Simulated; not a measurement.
A plane-wave run on Ba₂CuO₂F₂

input.yaml

```yaml
crystal:
  lattice:
    - [-0.048753, 3.948517, -0.096816]
    - [4.147126, -0.048753, -0.00399]
    - [2.055956, 2.114125, -7.047977]
  atoms:
    - { symbol: F, position: [0.739974, 0.261656, 0.497777] }
    - { symbol: F, position: [0.269175, 0.773578, 0.488668] }
    - { symbol: Ba, position: [0.375963, 0.352845, 0.264982] }
    - { symbol: Ba, position: [0.617798, 0.648715, 0.735603] }
    - { symbol: O, position: [0.489476, 0.997113, 0.995319] }
    - { symbol: O, position: [0.995526, 0.484324, 0.994987] }
    - { symbol: Cu, position: [0.000988, 0.013419, 0.000964], spin: 1, spin_axis: [-0.01234, 0.99962, -0.02451] }
kpoints:
  mp_grid: { grid: [5, 5, 3], shift: [0.0, 0.0, 0.5] }
magnetization:
  noncollinear: true
  spin_orbit: true
scf:
  occupations: { method: fermi_dirac, width: 0.0119 }
  lower_state_search: "off"
  max_iter: 200
hamiltonian:
  pseudopotentials: { kind: paw_fr }
  xc: pbe
basis:
  ecutwfc: 420
  fft_grid_basis: typed
output:
  forces: true
  stress: true
  eigenvalues: true
  bader: true
  populations: true
  elf: true
  write_potential: true
  volumetric_format: npy
  dos:
    e_range: [-12, 8]
    de: 0.05
    projected: { site_lists: { Ba: [Ba], Cu: [Cu], F: [F], O: [O] } }
    method: { smearing: { sigma: 0.1, scheme: gaussian } }
checkpoint:
  read: saved_state
```

The saved state is an earlier solution for the same cell, perhaps on another mesh. The state carries no moments; the state need not be the lowest.

Excerpt of what it printed:

```
SCF iter   1: F=—  Δρ=1.18e-2  dr2=9.91e-3  dr2_m=1.39e-2  |M|=7.69e-3 ∫|m|=3.37e-2 μB mc-row=8.3e-4 uncertified=2
SCF iter   2: F=—  Δρ=8.35e-3  dr2=4.91e-3  dr2_m=6.83e-3  |M|=7.19e-3 ∫|m|=2.40e-2 μB mc-row=1.6e-4
SCF iter   3: F=—  Δρ=3.55e-3  dr2=1.80e-4  dr2_m=3.31e-3  |M|=7.12e-3 ∫|m|=1.51e-2 μB mc-row=0.0e0
SCF iter   4: F=—  Δρ=2.50e-3  dr2=4.96e-5  dr2_m=1.64e-3  |M|=6.86e-3 ∫|m|=1.29e-2 μB mc-row=0.0e0
SCF iter   5: F=—  Δρ=1.76e-3  dr2=2.23e-5  dr2_m=8.11e-4  |M|=6.60e-3 ∫|m|=1.12e-2 μB mc-row=0.0e0
SCF iter   6: F=—  Δρ=1.24e-3  dr2=1.78e-5  dr2_m=4.02e-4  |M|=6.35e-3 ∫|m|=9.99e-3 μB mc-row=0.0e0
SCF iter   7: F=—  Δρ=8.71e-4  dr2=7.13e-6  dr2_m=1.99e-4  |M|=6.12e-3 ∫|m|=9.02e-3 μB mc-row=0.0e0
SCF iter   8: F=—  Δρ=6.14e-4  dr2=4.95e-6  dr2_m=9.92e-5  |M|=5.89e-3 ∫|m|=8.29e-3 μB mc-row=0.0e0
SCF iter   9: F=—  Δρ=1.38e-4  dr2=1.60e-5  dr2_m=6.68e-7  |M|=4.98e-3 ∫|m|=5.95e-3 μB mc-row=0.0e0
SCF iter  10: F=—  Δρ=4.71e-5  dr2=2.46e-6  dr2_m=6.22e-7  |M|=4.90e-3 ∫|m|=5.84e-3 μB mc-row=0.0e0
…
SCF iter  14: F=-21292.7568 eV  Δρ=8.62e-6  dr2=5.13e-8  dr2_m=2.55e-8  |M|=2.00e-3 ∫|m|=2.32e-3 μB mc-row=0.0e0
SCF iter  15: F=-21292.7568 eV  Δρ=7.89e-6  dr2=4.24e-8  dr2_m=2.02e-8  |M|=1.82e-3 ∫|m|=2.10e-3 μB mc-row=0.0e0
SCF iter  16: F=-21292.7568 eV  Δρ=5.76e-6  dr2=1.66e-8  dr2_m=8.99e-9  |M|=1.24e-3 ∫|m|=1.44e-3 μB mc-row=0.0e0
SCF iter  17: F=-21292.7568 eV  Δρ=4.29e-6  dr2=6.91e-9  dr2_m=5.44e-9  |M|=9.07e-4 ∫|m|=1.05e-3 μB mc-row=0.0e0
SCF iter  18: F=-21292.7568 eV  Δρ=3.75e-6  dr2=6.46e-9  dr2_m=4.26e-9  |M|=7.93e-4 ∫|m|=9.19e-4 μB mc-row=0.0e0
SCF iter  19: F=-21292.7568 eV  Δρ=3.78e-6  dr2=1.09e-8  dr2_m=3.09e-9  |M|=6.45e-4 ∫|m|=7.48e-4 μB mc-row=0.0e0
SCF iter  20: F=-21292.7568 eV  Δρ=2.88e-6  dr2=7.09e-9  dr2_m=1.34e-9  |M|=3.75e-4 ∫|m|=4.36e-4 μB mc-row=0.0e0
SCF iter  21: F=-21292.7568 eV  Δρ=1.17e-6  dr2=8.06e-10  dr2_m=6.58e-10  |M|=2.45e-4 ∫|m|=2.86e-4 μB mc-row=0.0e0
SCF iter  22: F=-21292.7568 eV  Δρ=7.26e-7  dr2=4.48e-10  dr2_m=2.38e-10  |M|=1.30e-4 ∫|m|=1.52e-4 μB mc-row=0.0e0
SCF iter  23: F=-21292.7568 eV  Δρ=7.99e-7  dr2=6.43e-10  dr2_m=3.17e-11  |M|=4.29e-5 ∫|m|=5.03e-5 μB mc-row=0.0e0
Magnetization: |M| = 0.0000 μB,  M = (+0.0000,  0.0000, +0.0000) μB
Absolute magnetization: 0.0001 μB (∫|m|, with the PAW one-centre terms)
  site 0: m = ( 0.0000, +0.0000,  0.0000) μB, |m| = 0.0000 μB  (R = 1.06 Å)
  site 1: m = ( 0.0000, +0.0000,  0.0000) μB, |m| = 0.0000 μB  (R = 1.03 Å)
  site 2: m = ( 0.0000, +0.0000,  0.0000) μB, |m| = 0.0000 μB  (R = 1.03 Å)
  site 3: m = ( 0.0000, +0.0000,  0.0000) μB, |m| = 0.0000 μB  (R = 1.07 Å)
  site 4: m = (+0.0000,  0.0000, +0.0000) μB, |m| = 0.0000 μB  (R = 0.79 Å)
  site 5: m = (+0.0000,  0.0000, +0.0000) μB, |m| = 0.0000 μB  (R = 0.80 Å)
  site 6: m = (+0.0000,  0.0000, +0.0000) μB, |m| = 0.0000 μB  (R = 0.79 Å)
Free energy (F): -21292.7568 eV
Harris-Foulkes:  -21292.7568 eV  (|F-HF|=4.47e-10)
Internal energy: -21292.7561 eV  (E = F + TS)
E sigma→0 (E₀):  -21292.7565 eV
Entropy (-TS):   -0.0007 eV (-0.105 meV/atom)
Fermi energy:    8.7179 eV
--- Per-component energies (eV) ---
  E_band       = -559.2001
  E_kinetic    = 1405.8569
  E_local      = -8584.4131  (includes V_loc(G=0)·N_el)
  E_nonlocal   = 747.4689
  E_hartree    = 3691.0252
  E_xc         = -737.2766
  E_vxc        = -785.2449  (∫ρ·V_xc dr)
  E_paw        = -12839.8479  (= ΣΔE_a)
  E_vpaw       = -724.9271  (= ΣTr[D̂ρ^β])
  E_aug_tail   = 0.0093  (compensation charges beyond the density's cutoff)
  E_ewald      = -4975.5789
  E_smearing   = -0.0007  (= −TS)
--- Forces (eV/Å), atoms counted from 1 ---
  atom   1  F      0.0996     0.0903    -0.3064
  atom   2  F     -0.4336    -0.1506    -0.0965
  atom   3  Ba     0.5224    -0.3006    -0.0611
  atom   4  Ba    -0.1761     0.3784     0.4913
  atom   5  O      0.0555     0.4680    -0.0973
  atom   6  O      0.5070     0.0110    -0.0714
  atom   7  Cu    -0.5748    -0.4966     0.1413
--- Stress (GPa, compression-positive) ---
        4.6309       1.0337       0.4641
        1.0337       7.4014       1.8512
        0.4641       1.8512       5.1371
  P = ⅓ Tr σ = 5.7231 GPa (57.231 kbar)
--- Löwdin populations: 7 sites ---
  site symbol       q [e]
     0      F      7.7781
     1      F      7.7778
     2     Ba      8.2329
     3     Ba      8.2356
     4      O      7.0957
     5      O      7.1126
     6     Cu     18.0872
  spilling = 0.0105 (of n_electrons = 65.0000)
```

Absolute energies hang on the potentials; compare differences alone.

Origin: a cell with some sites substituted, so it need not be a known compound. Caveats: the SCF threshold is loose for a stress; the k mesh is coarse if the cell is a metal.

Cost: the run behind this (7 atoms in its input) took 2 min of wall time on 4 threads (processor not recorded). The program was a development build.
